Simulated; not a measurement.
# LuAs: a single-point run

Wanted: a converged single-point run for LuAs, and a check of what comes out. The structure is shown as the input types it. The cell is built on a prototype (zincblende) and needn't be the phase found in nature.

Method: density functional or hybrid calculation with the settings of its input, plane waves (as first typed).

6 further runs of the same task are left out: 3 for a known fault of the program, 3 that didn't finish.

### 1 The system as given

It takes space group F-43m (No. 216, cubic). Conventional cell: a = 6.311 Å, b = 6.311 Å, c = 6.311 Å, α = 90.00°, β = 90.00°, γ = 90.00°. Lu (site symmetry -43m) is surrounded by 4 As at 2.73 Å. Around As (site symmetry -43m) lie 4 Lu at 2.73 Å.

Coordinates:

```cif
data_structure
_symmetry_space_group_name_H-M 'P 1'
_symmetry_Int_Tables_number 1
_cell_length_a 4.4624
_cell_length_b 4.4624
_cell_length_c 4.4624
_cell_angle_alpha 60.000
_cell_angle_beta 60.000
_cell_angle_gamma 60.000
_cell_volume 62.83
loop_
_atom_site_label
_atom_site_type_symbol
_atom_site_fract_x
_atom_site_fract_y
_atom_site_fract_z
_atom_site_occupancy
Lu1 Lu 0.00000 0.00000 0.00000 1
As1 As 0.25000 0.25000 0.25000 1
```

### 2 The run

File input.yaml:

```yaml
crystal:
  lattice:
    - [0.0, 3.155379676, 3.155379676]
    - [3.155379676, 0.0, 3.155379676]
    - [3.155379676, 3.155379676, 0.0]
  atoms:
    - { symbol: Lu, position: [0.0, 0.0, 0.0] }
    - { symbol: As, position: [0.25, 0.25, 0.25] }
kpoints:
  mp_grid: { grid: [6, 6, 6] }
hamiltonian:
  xc: r2scan
scf:
  occupations: { method: fixed }
  n_extra_bands: 4
  max_iter: 93
output:
  forces: true
  stress: true
  eigenvalues: true
basis:
  ecutwfc: 40
```

Launch:

```
> dft run input.yaml --threads 4 --pin off --max-ram 3686MiB --backend cpu --events-out ev --progress --plain --runs-dir out
```

**Question.** How will this run end, and is anything wrong with its input?

The program finished normally, with warnings (band overlap at count, cutoff below recommended, metallic iterate). It gives a pressure of -5402 GPa, which is large.

The suspect setting: basis.ecutwfc is 40. The cutoff lies far under what these potentials need. The potentials' recommended cutoff is 500 eV.

To check: delete basis.ecutwfc (the default then holds).

Time and hardware: of two timed runs behind this (inputs of 2 atoms), the shorter needed 0.45 s of wall time and the longer 2.4 s, on 4 threads (processor not recorded). Among them: r2SCAN single point, 2.4 s. The program was a development build.
